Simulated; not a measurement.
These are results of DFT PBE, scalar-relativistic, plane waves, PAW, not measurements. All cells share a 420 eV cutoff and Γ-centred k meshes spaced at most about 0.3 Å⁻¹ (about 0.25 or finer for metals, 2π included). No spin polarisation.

These are static total energies at zero pressure.

Two forms of ZrGa2S2 were relaxed alike.

A.

Space group P-6m2 (No. 187). a = 4.680 Å, b = 4.680 Å, c = 5.280 Å, α = 90.00°, β = 90.00°, γ = 120.00°
| atom | site | symmetry | x | y | z |
| --- | --- | --- | --- | --- | --- |
| Zr | 1e | -6m2 | 0.6667 | 0.3333 | 0.0000 |
| Ga | 2g | 3m. | 0.0000 | 0.0000 | 0.7300 |
| S | 1f | -6m2 | 0.6667 | 0.3333 | 0.5000 |
| S | 1c | -6m2 | 0.3333 | 0.6667 | 0.0000 |

B.

Space group P4mm (No. 99). a = 4.555 Å, b = 4.555 Å, c = 5.429 Å, α = 90.00°, β = 90.00°, γ = 90.00°
```tsv
atom	site	symmetry	x	y	z
Zr	1b	4mm	0.5000	0.5000	0.5497
Ga	2c	2mm.	0.5000	0.0000	0.9179
S	2c	2mm.	0.5000	0.0000	0.3510
```

Task: Which would you expect to be lower, and how large is the difference?

Result: B is lower, by 70 meV/atom. A has space group P-6m2 (No. 187), 20.0 Å³/atom and no gap on its mesh; B has space group P4mm (No. 99), 22.5 Å³/atom and no gap. Counting S atoms around Ga and Zr (those within 1.25 times the shortest such distance or 1.15 times the sum of covalent radii; the shortest distance is added where it is long for a bond), A has Zr 5, Ga 6 from 3.0 Å and B has Zr 4, Ga 1. The lower one is the more open, so pressure narrows the difference. Both come from invented guesses.

Cells relaxed within their symmetry can be saddle points.
